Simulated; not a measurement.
CaB6, settings compared

input.yaml:

```yaml
crystal:
  lattice:
    - [4.037578, 0.0, 0.0]
    - [0.0, 4.037578, 0.0]
    - [0.0, 0.0, 4.037578]
  atoms:
    - { symbol: Ca, position: [0.5, 0.5, 0.5] }
    - { symbol: B, position: [0.0, 0.0, 0.2989] }
    - { symbol: B, position: [0.0, 0.0, 0.7011] }
    - { symbol: B, position: [0.2989, 0.0, 0.0] }
    - { symbol: B, position: [0.7011, 0.0, 0.0] }
    - { symbol: B, position: [0.0, 0.2989, 0.0] }
    - { symbol: B, position: [0.0, 0.7011, 0.0] }
  symmetry: { tolerance: 0.0003 }
kpoints:
  mp_grid: { grid: [5, 5, 5], shift: [0, 0, 0] }
magnetization:
  spin_polarized: false
scf:
  occupations: { method: fermi_dirac }
hamiltonian:
  pseudopotentials: { kind: paw }
  xc: pbe
basis:
  ecutwfc: 420
output:
  forces: true
  stress: true
  eigenvalues: true
  write_density: true
  write_potential: true
  elf: true
  volumetric_format: npy
relax:
  max_steps: 40
  cell: {}
```

The command:

```bash
dft run input.yaml --threads 1 --pin off --max-ram 2560MiB --backend cpu --events-out ev --progress --plain --runs-dir out
```

Origin of the cell: a known structure type with other elements, at an estimated volume, so it need not be a known compound.

The smearing width isn't typed, so it takes its default of 0.1 eV.

Output of this run (shortened):

```
Pseudopotentials: kind: paw
Pseudopotential: Ca, paw, valence charge 10, recommended cutoff 420 eV (normal), Ca.paw
Pseudopotential: B, paw, valence charge 3, recommended cutoff 420 eV (normal), B.paw
Functional definition: PBE
  exchange = pbe_x(kappa = kappa, mu = beta*pi^2/3)
  correlation = pbe_c(beta = beta)
Crystal: 7 atoms, lattice volume = 65.821 Å³
Basis set: ecut = 420 eV, 1309 PW (Γ), exchange–correlation on 54×54×54 points (8 copies of the dense FFT grid, shifted against one another)
Bands: 21, of which v1, the nominal top of the filled ones, is band 14 counted from 1 (13 counted from 0)
Symmetry: 48 space group operations
Space group: Pm-3m (ITA 221), of the structure as read, at distance tolerance 1.2e-3 Å
k-points: 10 of 125
[… 4 lines left out …]
Initial density: superposition of atomic densities (neutral atoms: chi_scale 0, normalization atom), corrected by the library's trained network
Functional: x = pbe(κ = 0.804, μ = 0.219515), c = pbe(β = 0.066725)
SCF iter   1: F=—  HF=-2754.984352 eV  Δρ=1.80e-3  dr2=2.42e-3
SCF iter   2: F=—  HF=-2754.985209 eV  Δρ=1.10e-3  dr2=1.05e-3
SCF iter   3: F=—  HF=-2754.985527 eV  Δρ=2.07e-4  dr2=2.41e-5
SCF iter   4: F=—  HF=-2754.985617 eV  Δρ=5.93e-5  dr2=4.11e-6
SCF iter   5: F=—  HF=-2754.985620 eV  Δρ=1.70e-5  dr2=1.80e-7
SCF iter   6: F=-2754.985620 eV  HF=-2754.985620 eV  Δρ=4.94e-6  dr2=1.49e-8
relax step   1: F+E_penalty+E_count = -2754.985620 eV  Δ(F+E_penalty+E_count) = +0.000e0 eV  max|allowed force component| = 3.183e-1 eV/Å  Δτ_max = 0.0000 Å  P = +14.007 GPa  Ω = 65.821 Å³  ( […]
relax step   2: F+E_penalty+E_count = -2755.162035 eV  Δ(F+E_penalty+E_count) = -1.764e-1 eV  max|allowed force component| = 3.604e-1 eV/Å  Δτ_max = 0.0046 Å  P = +5.378 GPa  Ω = 69.038 Å³  e […]
relax step   3: F+E_penalty+E_count = -2755.196378 eV  Δ(F+E_penalty+E_count) = -3.434e-2 eV  max|allowed force component| = 1.308e-1 eV/Å  Δτ_max = 0.0011 Å  P = +0.586 GPa  Ω = 71.009 Å³  e […]
relax step   4: F+E_penalty+E_count = -2755.197086 eV  Δ(F+E_penalty+E_count) = -7.079e-4 eV  max|allowed force component| = 3.241e-2 eV/Å  Δτ_max = 0.0013 Å  P = +0.011 GPa  Ω = 71.223 Å³  e […]
relax step   5: F+E_penalty+E_count = -2755.197154 eV  Δ(F+E_penalty+E_count) = -6.840e-5 eV  max|allowed force component| = 3.940e-4 eV/Å  Δτ_max = 0.0005 Å  P = -0.008 GPa  Ω = 71.214 Å³  e […]
relax step   6: F+E_penalty+E_count = -2755.209553 eV  Δ(F+E_penalty+E_count) = -1.240e-2 eV  max|allowed force component| = 3.718e-3 eV/Å  Δτ_max = 0.0000 Å  P = +0.181 GPa  Ω = 71.214 Å³  stress off target by 1.81e-1 GPa […]
relax step   7: F+E_penalty+E_count = -2755.209467 eV  Δ(F+E_penalty+E_count) = +8.607e-5 eV  max|allowed force component| = 4.156e-4 eV/Å  Δτ_max = 0.0002 Å  P = +0.002 GPa  Ω = 71.301 Å³  e […]
relax step   8: F+E_penalty+E_count = -2755.209501 eV  Δ(F+E_penalty+E_count) = -3.467e-5 eV  max|allowed force component| = 5.040e-4 eV/Å  Δτ_max = 0.0000 Å  P = +0.003 GPa  Ω = 71.301 Å³  stress off target by 2.95e-3 GPa […]
SCF 8 converged in 4 iterations: F = -2755.209501 eV  dr2 = 1.87e-11
basis re-selected at this cell: Δ(F+E_penalty+E_count) = -3.467e-5 eV, ΔP = +0.001 GPa vs the last step (what re-selecting the basis moved, of the pressure what is left beyond the Pulay corre […]
SCF converged after 4 iterations
Free energy (F): -2755.209501 eV
Harris-Foulkes:  -2755.209501 eV  (|F-HF|=3.17e-10)
Internal energy: -2755.193639 eV  (E = F + TS)
E sigma→0 (E₀):  -2755.201570 eV
Entropy (-TS):   -0.015862 eV (-2.266 meV/atom)
Fermi energy:    8.406949 eV
--- Per-component energies (eV) ---
  E_band       = -92.101053
  E_kinetic    = 577.694724
  E_local      = -863.862537  (includes V_loc(G=0)·N_el)
  E_nonlocal   = 132.244733
  E_hartree    = 272.983838
  E_xc         = -332.812189
  E_vxc        = -403.505021  (∫ρ·V_xc dr)
  E_paw        = -1330.097666  (= ΣΔE_a)
  E_vpaw       = -80.640639  (= ΣTr[D̂ρ^β])
  E_aug_tail   = -0.000022  (compensation charges beyond the density's cutoff)
  E_ewald      = -1211.344519
  E_smearing   = -0.015862  (= −TS)
  Σ components = -2755.209501   (vs F -2755.209501, Δ=0.00e0)
--- Forces (eV/Å), atoms counted from 1 ---
  atom   1  Ca    -0.000000    -0.000000     0.000000
  atom   2  B     -0.000000     0.000000    -0.000504
  atom   3  B      0.000000     0.000000     0.000504
  atom   4  B     -0.000504     0.000000    -0.000000
  atom   5  B      0.000504    -0.000000     0.000000
  atom   6  B     -0.000000    -0.000504    -0.000000
  atom   7  B      0.000000     0.000504     0.000000
  max |Σ_I F_I| component: 1.97e-17 eV/Å
--- Stress (GPa, compression-positive) ---
        0.002950      -0.000000      -0.000000
       -0.000000       0.002950      -0.000000
       -0.000000      -0.000000       0.002950
  P = ⅓ Tr σ = 0.0030 GPa (0.030 kbar)
--- Relaxed structure (6 steps of the walk, 6 accepted, 2 SCFs on fresh bases) ---
  F+E_penalty+E_count = -2755.209501 eV   max|allowed force component| = 5.040e-4 eV/Å   (the final SCF, on the basis selected at the relaxed cell)
  cell:  # Å, volume = 71.3009 Å³
    - [4.146659, 0.0, 0.0]
    - [0.0, 4.146659, 0.0]
    - [0.0, 0.0, 4.146659]
  atoms:
    - { symbol: Ca, position: [0.5, 0.5, 0.5] }
    - { symbol: B, position: [1.381e-19, 0.0, 0.298439] }
    - { symbol: B, position: [1.381e-19, 0.0, 0.701561] }
    - { symbol: B, position: [0.298439, 0.0, 0.0] }
    - { symbol: B, position: [0.701561, 0.0, 0.0] }
    - { symbol: B, position: [1.381e-19, 0.298439, 0.0] }
    - { symbol: B, position: [1.381e-19, 0.701561, 0.0] }
```

The same input was run again with these changes:

1. `hamiltonian.xc` pbe → revpbe; `basis.ecutwfc` 420 → "550 eV"
2. `scf.initial_density.chi_scale` default → 0.3; `scf.occupations.method` fermi_dirac → tetrahedron_uncorrected
3. `basis.ecutrho_ratio` default → 8; `scf.occupations.method` fermi_dirac → tetrahedron_uncorrected; `accuracy` default → low
4. `kpoints.mp_grid.grid` [5, 5, 5] → [2, 2, 2]

| run | end | SCF iterations | volume (Å³/atom) | max force component (eV/Å) | moment (μB) | ΔE(σ→0) (meV/atom) |
| --- | --- | --- | --- | --- | --- | --- |
| base | converged | 37 | 10.19 | 0.001 | – | 0 |
| 1 | converged | 32 | 10.36 | 0.001 | – | – |
| 2 | converged | 37 | 10.20 | 0.001 | – | 0.48 |
| 3 | converged | 37 | 10.20 | 0.000 | – | 0.48 |
| 4 | converged | 37 | 10.13 | 0.001 | – | 196.28 |

Energies are compared only where functional, datasets, charge and starting cell are the same.

Not properties of the system: run 4 (too coarse or loose: `kpoints.mp_grid.grid` = [2, 2, 2]).

Caveats of the base run: the k mesh is coarse if the cell is a metal; the relaxation held the start's symmetry, so the end may be a saddle point.

Run 1: forces of this functional can be a tenth off on datasets made under PBE.
Run 2: forces and stress under tetrahedra may miss the slope of the energy.
Run 3: forces and stress under tetrahedra may miss the slope of the energy.

The base run took 9.8 s on 1 thread of Arm Neoverse V1, on a shared host, peak memory 0.31 GiB, from the program's own first density.
